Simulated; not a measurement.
## Equation of state of thallium, bcc

All numbers below come from DFT, revPBE, plane waves (420 eV) with PAW, scalar-relativistic. (PAW data from PBE, frozen cores regenerated.)

The cell is scaled uniformly from the relaxed one, with fractional coordinates and shape fixed. Energies are extrapolated to zero smearing, pressures are those at the given smearing. Magnetic state: spin not included.

```json
{"V (Å³/atom)": "29.104", "E − E₀ (meV/atom)": "40.1", "P (GPa)": "3.85"}
{"V (Å³/atom)": "30.427", "E − E₀ (meV/atom)": "15.9", "P (GPa)": "2.22"}
{"V (Å³/atom)": "31.750", "E − E₀ (meV/atom)": "3.4", "P (GPa)": "0.97"}
{"V (Å³/atom)": "33.073", "E − E₀ (meV/atom)": "0.0", "P (GPa)": "0.00"}
{"V (Å³/atom)": "34.396", "E − E₀ (meV/atom)": "3.6", "P (GPa)": "-0.74"}
{"V (Å³/atom)": "35.719", "E − E₀ (meV/atom)": "12.6", "P (GPa)": "-1.32"}
{"V (Å³/atom)": "37.041", "E − E₀ (meV/atom)": "25.8", "P (GPa)": "-1.76"}
```

Q: Fit a third-order Birch-Murnaghan equation.

A: V₀ = 33.00 Å³/atom, B₀ = 21 GPa, B₀′ = 5.5.

Timing: 7 timed runs behind this (revPBE equation of state) took 0.8 to 1.1 s of wall time each (median 0.83 s), on 2 threads (processor not recorded). The program was a development build.
